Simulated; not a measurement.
Structure relaxation of Sr3W

The calculation used DFT PBE, scalar-relativistic, plane waves, PAW.

Sr3W was placed on the anti-AlF3 structure type (R-3c, No. 167), with W in place of Al, Sr in place of F, at a guessed volume.

The final relaxation ran on this input, with the default PAW datasets:

```yaml
crystal:
  lattice:
    - [3.6535234635, 2.1093627552, 7.3809909863]
    - [-3.6535234635, 2.1093627552, 7.3809909863]
    - [0.0, -4.2187255103, 7.3809909863]
  atoms:
    - { symbol: Sr, position: [0.5964085543, 0.9035914457, 0.25] }
    - { symbol: Sr, position: [0.25, 0.5964085543, 0.9035914457] }
    - { symbol: Sr, position: [0.9035914457, 0.25, 0.5964085543] }
    - { symbol: Sr, position: [0.4035914457, 0.0964085543, 0.75] }
    - { symbol: Sr, position: [0.75, 0.4035914457, 0.0964085543] }
    - { symbol: Sr, position: [0.0964085543, 0.75, 0.4035914457] }
    - { symbol: W, position: [0.0, 0.0, 0.0] }
    - { symbol: W, position: [0.5, 0.5, 0.5] }
basis:
  ecutwfc: 420
kpoints:
  mp_grid: { grid: [6, 6, 6] }
hamiltonian:
  xc: pbe
scf:
  occupations: { method: gaussian, width: 0.1 }
output:
  forces: true
  stress: true
  eigenvalues: true
relax:
  adjacent_minimum: "off"
  f_tol: 0.01
  max_steps: 80
  cell: { stress_tol: 0.05 }
```

Launched as:

```bash
dft run input.yaml --threads 1 --pin off --max-ram 2560MiB --backend cpu --events-out ev --progress --plain --runs-dir out
```

The run took 97 s on 1 thread of Arm Neoverse V2 (shared host), peak memory 0.79 GiB.

The program printed at the end:

```
SCF converged after 9 iterations
Free energy (F): -42025.332573 eV
Harris-Foulkes:  -42025.332573 eV  (|F-HF|=0.00e0)
Internal energy: -42025.289872 eV  (E = F + TS)
E sigma→0 (E₀):  -42025.311223 eV
Entropy (-TS):   -0.042701 eV (-5.338 meV/atom)
Fermi energy:    6.307752 eV
--- Per-component energies (eV) ---
  E_band       = -1252.568788
  E_kinetic    = 2356.437038
  E_local      = -7847.201590  (includes V_loc(G=0)·N_el)
  E_nonlocal   = 1226.394642
  E_hartree    = 2469.003324
  E_xc         = -1559.626828
  E_vxc        = -1431.653285  (∫ρ·V_xc dr)
  E_paw        = -33294.785668  (= ΣΔE_a)
  E_vpaw       = -494.552100  (= ΣTr[D̂ρ^β])
  E_aug_tail   = -0.000132  (compensation charges beyond the density's cutoff)
  E_ewald      = -5375.510658
  E_smearing   = -0.042701  (= −TS)
  E_closure    = 0.000000  (closes the sum)
  Σ components = -42025.332573   (vs F -42025.332573, Δ=0.00e0)
--- Forces (eV/Å), atoms counted from 1 ---
  atom   1  Sr     0.00967375     0.00000000     0.00000000
  atom   2  Sr    -0.00483688     0.00837772     0.00000000
  atom   3  Sr    -0.00483688    -0.00837772     0.00000000
  atom   4  Sr    -0.00967375     0.00000000     0.00000000
  atom   5  Sr     0.00483688    -0.00837772     0.00000000
  atom   6  Sr     0.00483688     0.00837772     0.00000000
  atom   7  W      0.00000000     0.00000000     0.00000000
  atom   8  W      0.00000000     0.00000000     0.00000000
  max |Σ_I F_I| component: 3.82e-17 eV/Å
--- Stress (GPa, compression-positive) ---
        0.003301       0.000000       0.000000
        0.000000       0.003301       0.000000
        0.000000       0.000000       0.043035
  P = ⅓ Tr σ = 0.0165 GPa (0.165 kbar)
--- Relaxed structure (2 steps of the walk, 2 accepted, 1 SCFs on fresh bases) ---
  F+E_penalty+E_count = -42025.33257318 eV   max|allowed force component| = 9.674e-3 eV/Å   (the final SCF, on the basis selected at the relaxed cell)
  cell:  # Å, volume = 339.6614 Å³
    - [3.647294, 2.105766, 7.370790]
    - [-3.647294, 2.105766, 7.370790]
    - [0.000000, -4.211532, 7.370790]
  atoms:
    - { symbol: Sr, position: [0.593673, 0.906327, 0.25] }
    - { symbol: Sr, position: [0.250000, 0.593673, 0.906327] }
    - { symbol: Sr, position: [0.906327, 0.250000, 0.593673] }
    - { symbol: Sr, position: [0.406327, 0.093673, 0.75] }
    - { symbol: Sr, position: [0.75, 0.406327, 0.093673] }
    - { symbol: Sr, position: [0.093673, 0.75, 0.406327] }
    - { symbol: W, position: [0.000000, 0.000000, 0.000000] }
    - { symbol: W, position: [0.5, 0.5, 0.5] }
```

Total energies depend on the potentials used, so only differences within one code and one set of settings carry meaning.

The result has space group R-3c (No. 167). Around Sr lie 2 W at 3.02 Å; around W lie 6 Sr at 3.02 Å.

Against the elements it lies at 1.21 eV/atom. The zero of energy is the elements' standard structures at the same level; no fitted shifts are applied.

The k mesh leaves about 4 meV/atom of noise in metals. Spin–orbit coupling is left out.

A structure relaxed within its symmetry needn't be a true minimum.